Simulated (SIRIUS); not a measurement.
# CuO (Pm-3m) in SIRIUS: notebook

One crystal, CuO, is run at these levels: PBE; tasks: single point.

Program: SIRIUS 7.12.0. These are calculated values, not measurements. Logs are shortened: lines on timing, memory, paths and dates and some standing lists are left out, and cuts for length are marked. The log counts tension as positive stress, the text compression.

## Step 1: The undisturbed crystal

It takes space group Pm-3m (No. 221, cubic). Conventional cell: a = 2.553 Å, b = 2.553 Å, c = 2.553 Å, α = 90.00°, β = 90.00°, γ = 90.00°. Cu (site symmetry m-3m) is surrounded by 8 O at 2.21 Å. Around O (site symmetry m-3m) lie 8 Cu at 2.21 Å.

Measurements of this composition are mostly on another form, of space group No. 15.

## Step 2: Single point, PBE (atoms moved at random)

sirius.json reads:

```json
{
  "control": {
    "processing_unit": "cpu",
    "std_evp_solver_name": "lapack",
    "gen_evp_solver_name": "lapack",
    "verbosity": 2,
    "print_forces": true,
    "ortho_rf": true,
    "use_second_variation": true,
    "rmt_max": 3.0,
    "num_bands_to_print": 22,
    "save_wf": true
  },
  "parameters": {
    "electronic_structure_method": "full_potential_lapwlo",
    "xc_functionals": ["XC_GGA_X_PBE", "XC_GGA_C_PBE"],
    "core_relativity": "dirac",
    "valence_relativity": "iora",
    "num_fv_states": 22,
    "smearing": "fermi_dirac",
    "smearing_width": 0.0018374661,
    "pw_cutoff": 24,
    "gk_cutoff": 4.56,
    "lmax_apw": 12,
    "lmax_rho": 8,
    "lmax_pot": 8,
    "num_mag_dims": 0,
    "auto_rmt": 0,
    "ngridk": [10, 10, 10],
    "shiftk": [0, 0, 0],
    "num_dft_iter": 80,
    "energy_tol": 1e-07,
    "density_tol": 1e-05,
    "use_symmetry": true
  },
  "settings": {"tol_ne": 1e-10},
  "iterative_solver": {"type": "exact"},
  "mixer": {"type": "anderson", "beta": 0.5, "max_history": 8},
  "unit_cell": {
    "lattice_vectors": [[4.8236215721, 0.0, 0.0], [0.0, 4.8236215721, 0.0], [0.0, 0.0, 4.8236215721]],
    "atom_types": ["Cu", "O"],
    "atom_files": {"Cu": "Cu.json", "O": "O.json"},
    "atoms": {"Cu": [[0.002969, 0.001622, -0.007776]], "O": [[0.505484, 0.500051, 0.491503]]}
  }
}
```

Cu.json reads:

```json
{
  "name": "copper",
  "symbol": "Cu",
  "number": 29,
  "mass": 63.546,
  "rmin": 1e-06,
  "rmt": 2.37,
  "nrmt": 800,
  "rinf": 15.61,
  "core": "1s2s2p",
  "valence": [
    {"basis": [{"enu": 0.07, "dme": 0, "n": 0, "auto": 0}, {"enu": 0.07, "dme": 1, "n": 0, "auto": 0}]},
    {"l": 0, "n": 1, "basis": [{"enu": 0.17, "dme": 0, "n": 0, "auto": 0}]},
    {"l": 1, "n": 2, "basis": [{"enu": 0.17, "dme": 0, "n": 0, "auto": 0}]},
    {"l": 2, "n": 3, "basis": [{"enu": 0.17, "dme": 0, "n": 0, "auto": 0}]},
    {"l": 3, "n": 4, "basis": [{"enu": 0.17, "dme": 0, "n": 0, "auto": 0}]}
  ],
  "lo": [
    {"l": 0, "basis": [{"enu": 0.17, "dme": 0, "n": 0, "auto": 0}, {"enu": 0.17, "dme": 1, "n": 0, "auto": 0}]},
    {
      "l": 0,
      "basis": [{"enu": -3.8359, "dme": 0, "n": 3, "auto": 1}, {"enu": -3.8359, "dme": 1, "n": 3, "auto": 1}]
    },
    {
      "l": 0,
      "basis": [{"enu": -3.8359, "dme": 1, "n": 3, "auto": 1}, {"enu": 0.17, "dme": 0, "n": 0, "auto": 0}]
    },
    {"l": 0, "basis": [{"enu": 0.17, "dme": 0, "n": 0, "auto": 0}, {"enu": 3.0185, "dme": 0, "n": 0, "auto": 0}]},
    {"l": 1, "basis": [{"enu": 0.17, "dme": 0, "n": 0, "auto": 0}, {"enu": 0.17, "dme": 1, "n": 0, "auto": 0}]},
    {
      "l": 1,
      "basis": [{"enu": -2.2953, "dme": 0, "n": 3, "auto": 1}, {"enu": -2.2953, "dme": 1, "n": 3, "auto": 1}]
    },
    {
      "l": 1,
      "basis": [{"enu": -2.2953, "dme": 1, "n": 3, "auto": 1}, {"enu": 0.17, "dme": 0, "n": 0, "auto": 0}]
    },
    {"l": 1, "basis": [{"enu": 0.17, "dme": 0, "n": 0, "auto": 0}, {"enu": 3.4458, "dme": 0, "n": 0, "auto": 0}]},
    {"l": 2, "basis": [{"enu": 0.17, "dme": 0, "n": 0, "auto": 0}, {"enu": 0.17, "dme": 1, "n": 0, "auto": 0}]},
    {"l": 2, "basis": [{"enu": 0.17, "dme": 1, "n": 0, "auto": 0}, {"enu": 0.17, "dme": 2, "n": 0, "auto": 0}]},
    {"l": 2, "basis": [{"enu": 0.17, "dme": 0, "n": 0, "auto": 0}, {"enu": 2.9473, "dme": 0, "n": 0, "auto": 0}]},
    {"l": 3, "basis": [{"enu": 0.17, "dme": 0, "n": 0, "auto": 0}, {"enu": 0.17, "dme": 1, "n": 0, "auto": 0}]},
    {"l": 3, "basis": [{"enu": 0.17, "dme": 0, "n": 0, "auto": 0}, {"enu": 3.2678, "dme": 0, "n": 0, "auto": 0}]}
  ],
  "free_atom": [... radial grid and density of the free atom, the start of the SCF ...]
}
```

O.json reads:

```json
{
  "name": "oxygen",
  "symbol": "O",
  "number": 8,
  "mass": 15.9994,
  "rmin": 1e-06,
  "rmt": 1.58,
  "nrmt": 800,
  "rinf": 11.55,
  "core": "1s",
  "valence": [
    {"basis": [{"enu": 0.07, "dme": 0, "n": 0, "auto": 0}, {"enu": 0.07, "dme": 1, "n": 0, "auto": 0}]},
    {"l": 0, "n": 1, "basis": [{"enu": -0.0471, "dme": 0, "n": 0, "auto": 0}]},
    {"l": 1, "n": 2, "basis": [{"enu": 0.17, "dme": 0, "n": 0, "auto": 0}]},
    {"l": 2, "n": 3, "basis": [{"enu": 0.17, "dme": 0, "n": 0, "auto": 0}]},
    {"l": 3, "n": 4, "basis": [{"enu": 0.17, "dme": 0, "n": 0, "auto": 0}]}
  ],
  "lo": [
    {
      "l": 0,
      "basis": [{"enu": -0.0471, "dme": 0, "n": 0, "auto": 0}, {"enu": -0.0471, "dme": 1, "n": 0, "auto": 0}]
    },
    {
      "l": 0,
      "basis": [{"enu": -0.0471, "dme": 1, "n": 0, "auto": 0}, {"enu": -0.0471, "dme": 2, "n": 0, "auto": 0}]
    },
    {
      "l": 0,
      "basis": [{"enu": -0.0471, "dme": 0, "n": 0, "auto": 0}, {"enu": 4.7598, "dme": 0, "n": 0, "auto": 0}]
    },
    {"l": 1, "basis": [{"enu": 0.17, "dme": 0, "n": 0, "auto": 0}, {"enu": 0.17, "dme": 1, "n": 0, "auto": 0}]},
    {"l": 1, "basis": [{"enu": 0.17, "dme": 1, "n": 0, "auto": 0}, {"enu": 0.17, "dme": 2, "n": 0, "auto": 0}]},
    {"l": 1, "basis": [{"enu": 0.17, "dme": 0, "n": 0, "auto": 0}, {"enu": 5.698, "dme": 0, "n": 0, "auto": 0}]},
    {"l": 2, "basis": [{"enu": 0.17, "dme": 0, "n": 0, "auto": 0}, {"enu": 0.17, "dme": 1, "n": 0, "auto": 0}]},
    {"l": 2, "basis": [{"enu": 0.17, "dme": 1, "n": 0, "auto": 0}, {"enu": 0.17, "dme": 2, "n": 0, "auto": 0}]},
    {"l": 2, "basis": [{"enu": 0.17, "dme": 0, "n": 0, "auto": 0}, {"enu": 6.419, "dme": 0, "n": 0, "auto": 0}]},
    {"l": 3, "basis": [{"enu": 0.17, "dme": 0, "n": 0, "auto": 0}, {"enu": 0.17, "dme": 1, "n": 0, "auto": 0}]}
  ],
  "free_atom": [... radial grid and density of the free atom, the start of the SCF ...]
}
```

sirius_start.json reads:

```json
{
  "control": {
    "processing_unit": "cpu",
    "std_evp_solver_name": "lapack",
    "gen_evp_solver_name": "lapack",
    "verbosity": 1,
    "print_forces": false,
    "ortho_rf": true,
    "use_second_variation": true,
    "rmt_max": 3.0,
    "num_bands_to_print": 22,
    "save_wf": false
  },
  "parameters": {
    "electronic_structure_method": "full_potential_lapwlo",
    "xc_functionals": ["XC_LDA_X", "XC_LDA_C_PW"],
    "core_relativity": "dirac",
    "valence_relativity": "iora",
    "num_fv_states": 22,
    "smearing": "fermi_dirac",
    "smearing_width": 0.0055123983,
    "pw_cutoff": 24,
    "gk_cutoff": 3.65,
    "lmax_apw": 12,
    "lmax_rho": 8,
    "lmax_pot": 8,
    "num_mag_dims": 0,
    "auto_rmt": 0,
    "ngridk": [4, 4, 4],
    "shiftk": [0, 0, 0],
    "num_dft_iter": 30,
    "energy_tol": 0.01,
    "density_tol": 0.05,
    "use_symmetry": true
  },
  "settings": {"tol_ne": 1e-10},
  "iterative_solver": {"type": "exact"},
  "mixer": {"type": "anderson", "beta": 0.5, "max_history": 8},
  "unit_cell": {
    "lattice_vectors": [[4.8236215721, 0.0, 0.0], [0.0, 4.8236215721, 0.0], [0.0, 0.0, 4.8236215721]],
    "atom_types": ["Cu", "O"],
    "atom_files": {"Cu": "Cu.json", "O": "O.json"},
    "atoms": {"Cu": [[0.002969, 0.001622, -0.007776]], "O": [[0.505484, 0.500051, 0.491503]]}
  }
}
```

Potentials or basis: all-electron FP-LAPW, apw+lo standard.

On the command line:

```sh
OMP_NUM_THREADS=1 sirius.scf --input=sirius_start.json --output=start.json
OMP_NUM_THREADS=1 sirius.scf --input=sirius.json --output=output.json --task=1
```

The program printed:

```text
[info] SIRIUS version : 7.12.0
[info] number of MPI ranks           : 1
[info] MPI grid                      : 1 1
[info] maximum number of OMP threads : 1
[fft] FFT context for density and potential
[fft] =====================================
[fft]   plane wave cutoff                     : 24
[fft]   grid size                             : 40 40 40   total : 64000
[fft]   grid limits                           : -19 20   -19 20   -19 20
[fft]   number of G-vectors within the cutoff : 26145
[fft]   number of G-shells                    : 720
[fft] FFT context for coarse grid
[fft] =====================================
[fft]   plane wave cutoff                     : 9.12
[fft]   grid size                             : 18 18 18   total : 5832
[fft]   grid limits                           : -8 9   -8 9   -8 9
[fft]   number of G-vectors within the cutoff : 1419
[fft]   number of G-shells                    : 58
[unit cell] lattice vectors
[unit cell]   a1 :       4.8236215721      0.0000000000      0.0000000000
[unit cell]   a2 :       0.0000000000      4.8236215721      0.0000000000
[unit cell]   a3 :       0.0000000000      0.0000000000      4.8236215721
[unit cell] reciprocal lattice vectors
[unit cell]   b1 :       1.3025867003      0.0000000000      0.0000000000
[unit cell]   b2 :       0.0000000000      1.3025867003      0.0000000000
[unit cell]   b3 :       0.0000000000      0.0000000000      1.3025867003
[unit cell] unit cell volume :       112.23277114 [a.u.^3]
[unit cell] 1/sqrt(omega)    :         0.09439308
[unit cell] MT volume        :        72.28329268 (64.40%)
[unit cell] IT volume        :        39.94947845 (35.60%)
[unit cell] number of atom types : 2
[unit cell] type id : 0 symbol : Cu mt_radius :   2.370000 num_atoms : 1
[unit cell] type id : 1 symbol :  O mt_radius :   1.580000 num_atoms : 1
[unit cell] total number of atoms : 2
[unit cell] number of symmetry classes : 2
[unit cell] atom id  type id  class id             position                      vector_field
[unit cell] ------------------------------------------------------------------------------------------
[unit cell]      0        0        0      0.00297   0.00162  -0.00778      0.00000   0.00000   0.00000
[unit cell]      1        1        1      0.50548   0.50005   0.49150      0.00000   0.00000   0.00000
[unit cell] atom id         position (Cartesian, a.u.)
[unit cell] ---------------------------------------------
[unit cell]      0       0.014321    0.007824   -0.037508
[... 797 lines left out ...]
[diagonalize] ik:  501   -3.862425   -2.297693   -2.297692   -2.296905   -0.357346    0.032706    0.032707    0.069955    0.191606    0.220549    0.241205    0.241210    0.275196    0.497352    0.595888    0.595897    0.916842    1.055335    1.133446    1.133449    1.706282    1.709347
[diagonalize] ik:  502   -3.862382   -2.297641   -2.297640   -2.297421   -0.346171    0.027125    0.027126    0.037284    0.212573    0.220851    0.269521    0.269527    0.280696    0.516608    0.547520    0.547530    0.828467    1.107003    1.128597    1.128601    1.679638    1.882016
[diagonalize] ik:  503   -3.862365   -2.297622   -2.297620   -2.297617   -0.341560    0.025129    0.025130    0.025135    0.220966    0.220968    0.282394    0.282399    0.282407    0.527338    0.527351    0.527361    0.793137    1.127696    1.127708    1.127716    1.668763    1.972065
[generate_core_charge_density] atom class : 0
[generate_core_charge_density]   n,l,k : 1 0 1  energy :        -324.86201999
[generate_core_charge_density]   n,l,k : 2 0 1  energy :         -38.68602798
[generate_core_charge_density]   n,l,k : 2 1 1  energy :         -33.84583283
[generate_core_charge_density]   n,l,k : 2 1 2  energy :         -33.09250447
[generate_core_charge_density] atom class : 1
[generate_core_charge_density]   n,l,k : 1 0 1  energy :         -18.32705625
[find] Total energy                   :   -1730.20782928 (Ha),   -3460.41565856 (Ry)
[find] iteration : 1, RMS (target) : 1.0883e-01 (1.0000e-05) , energy difference (target) : 5.6124e-04 (1.0000e-07)
[find] Total energy                   :   -1730.20561475 (Ha),   -3460.41122949 (Ry)
[find] iteration : 2, RMS (target) : 1.2158e-01 (1.0000e-05) , energy difference (target) : 2.2145e-03 (1.0000e-07)
[find] Total energy                   :   -1730.20919394 (Ha),   -3460.41838787 (Ry)
[... 18 lines left out ...]
[find] valence_eval_sum               :     -19.70955728
[find] core_eval_sum                  :    -963.65308218
[find] kinetic energy                 :    1758.32112003
[find] enuc                           :   -2090.95682924
[find] <rho|V^{XC}>                   :     -98.89716446
[find] <rho|E^{XC}>                   :     -76.18029638
[find] <mag|B^{XC}>                   :       0.00000000
[find] <rho|V^{H}>                    :   -2642.78659511
[find] smearing (-TS)                 :      -0.00081906
[find] SCF correction                 :       0.00005481
[find] Total energy                   :   -1730.20924834 (Ha),   -3460.41849667 (Ry)
[find] Free energy (E-TS)             :   -1730.21006740 (Ha),   -3460.42013479 (Ry)
[find] band gap (eV)                  :       0.00000000
[find] Efermi                         :       0.27797932
[find] iteration : 7, RMS (target) : 5.1084e-06 (1.0000e-05) , energy difference (target) : -4.5616e-09 (1.0000e-07)
[find] converged after 8 SCF iterations!
[find] Charges and magnetic moments
[find] --------------------------------------------------------------------------------
[find] atom      charge    core leakage
[find] --------------------------------------------------------------------------------
[find]    0   28.162922    1.116118e-14
[find]    1    7.011106    1.436948e-07
[find] total core leakage    : 1.43694816e-07
[find] interstitial charge   : 1.825971
[find] total charge          : 36.999999
[find] Energy
[find] --------------------------------------------------------------------------------
[find] valence_eval_sum               :     -19.70955728
[find] core_eval_sum                  :    -963.65308218
[find] kinetic energy                 :    1758.32112003
[find] enuc                           :   -2090.95682924
[find] <rho|V^{XC}>                   :     -98.89716446
[find] <rho|E^{XC}>                   :     -76.18029638
[find] <mag|B^{XC}>                   :       0.00000000
[find] <rho|V^{H}>                    :   -2642.78659511
[find] smearing (-TS)                 :      -0.00081906
[find] SCF correction                 :       0.00005481
[find] Total energy                   :   -1730.20924834 (Ha),   -3460.41849667 (Ry)
[find] Free energy (E-TS)             :   -1730.21006740 (Ha),   -3460.42013479 (Ry)
[find] band gap (eV)                  :       0.00000000
[find] Efermi                         :       0.27797932
[ground_state]
[ground_state] ==== total Forces in Ha/bohr =====
[ground_state] atom:    0, force:       0.0003002     -0.0001876     -0.0000861
[ground_state] atom:    1, force:      -0.0003021      0.0001888      0.0000866
[ground_state] ==== contribution from density =====
[ground_state] atom:    0, force:       0.0106816     -0.0066725     -0.0030624
[ground_state] atom:    1, force:      -0.0002469      0.0001542      0.0000708
[ground_state] ==== contribution from Hartree potential =====
[ground_state] atom:    0, force:      -0.0089303      0.0055782      0.0025601
[ground_state] atom:    1, force:      -0.0019490      0.0012176      0.0005588
[ground_state] ==== contribution from IBS =====
[ground_state] atom:    0, force:      -0.0014511      0.0009066      0.0004161
[ground_state] atom:    1, force:       0.0018939     -0.0011830     -0.0005430
```

It took 10 min on 1 thread of Arm Neoverse N1, shared host; peak memory 1.8 GiB.

Results:

```
Free energy                                       : -47081.4144 eV
Largest force                                     : 0.019 eV/Å
Band gap on the k mesh                            : none (metal or under the smearing width)
All electrons inside the program's atomic spheres : Cu 28.16; O 7.01 (radii Cu 2.37, O 1.58 bohr)
```

Forces on the atoms (eV/Å):
```
Cu   0.015 -0.010 -0.004
O   -0.016  0.010  0.004
```

Caveat: an odd number of electrons without spin polarisation forces a metal; a magnetic or distorted state may lie lower; the run has no spin polarisation; semilocal functionals often make such compounds metallic where correlation or magnetic order opens a gap, which also shifts bond lengths.

## Step 3: Single point, PBE (atoms moved at random)

sirius.json, as its differences from that of step 2:

```diff
@@ -42,3 +42,3 @@
     "atom_files": {"Cu": "Cu.json", "O": "O.json"},
-    "atoms": {"Cu": [[0.002969, 0.001622, -0.007776]], "O": [[0.505484, 0.500051, 0.491503]]}
+    "atoms": {"Cu": [[0.012894, 0.002747, -0.003667]], "O": [[0.483761, 0.502269, 0.500364]]}
   }
```

Cu.json is that of step 2.

O.json is that of step 2.

sirius_start.json, as its differences from that of step 2:

```diff
@@ -42,3 +42,3 @@
     "atom_files": {"Cu": "Cu.json", "O": "O.json"},
-    "atoms": {"Cu": [[0.002969, 0.001622, -0.007776]], "O": [[0.505484, 0.500051, 0.491503]]}
+    "atoms": {"Cu": [[0.012894, 0.002747, -0.003667]], "O": [[0.483761, 0.502269, 0.500364]]}
   }
```

Potentials or basis: all-electron FP-LAPW, apw+lo standard.

On the command line:

```sh
OMP_NUM_THREADS=1 sirius.scf --input=sirius_start.json --output=start.json
OMP_NUM_THREADS=1 sirius.scf --input=sirius.json --output=output.json --task=1
```

Wall time 10 min (1 thread of Arm Neoverse N1, shared host); peak memory 1.8 GiB.

Results (log left out):

```
Free energy                                       : -47081.4076 eV
Largest force                                     : 0.171 eV/Å
Band gap on the k mesh                            : none (metal or under the smearing width)
All electrons inside the program's atomic spheres : Cu 28.17; O 7.01 (radii Cu 2.37, O 1.58 bohr)
```

Forces on the atoms (eV/Å):
```
Cu  -0.167 -0.003  0.025
O    0.169  0.003 -0.026
```

Levels at points of the mesh, in eV from the Fermi level:
```tsv
k point	band 11	band 12	band 13	band 14	band 15	band 16
(0.00, 0.00, 0.00)	-1.74	-1.65	-1.65	1.23	16.05	16.15
(0.50, 0.00, 0.00)	-1.20	0.44	0.45	6.92	8.66	17.78
(0.00, 0.50, 0.00)	-1.22	0.41	0.47	6.95	8.64	17.81
(0.50, 0.50, 0.00)	-2.25	-1.23	-1.00	5.52	12.09	12.12
(0.00, 0.00, 0.50)	-1.22	0.41	0.47	6.95	8.64	17.81
(0.50, 0.00, 0.50)	-2.25	-1.23	-1.00	5.52	12.08	12.12
(0.00, 0.50, 0.50)	-2.24	-1.24	-1.00	5.55	12.09	12.09
(0.50, 0.50, 0.50)	0.35	0.35	0.37	7.07	7.11	7.11
```

Caveat: an odd number of electrons without spin polarisation forces a metal; a magnetic or distorted state may lie lower; the run has no spin polarisation; semilocal functionals often make such compounds metallic where correlation or magnetic order opens a gap, which also shifts bond lengths.
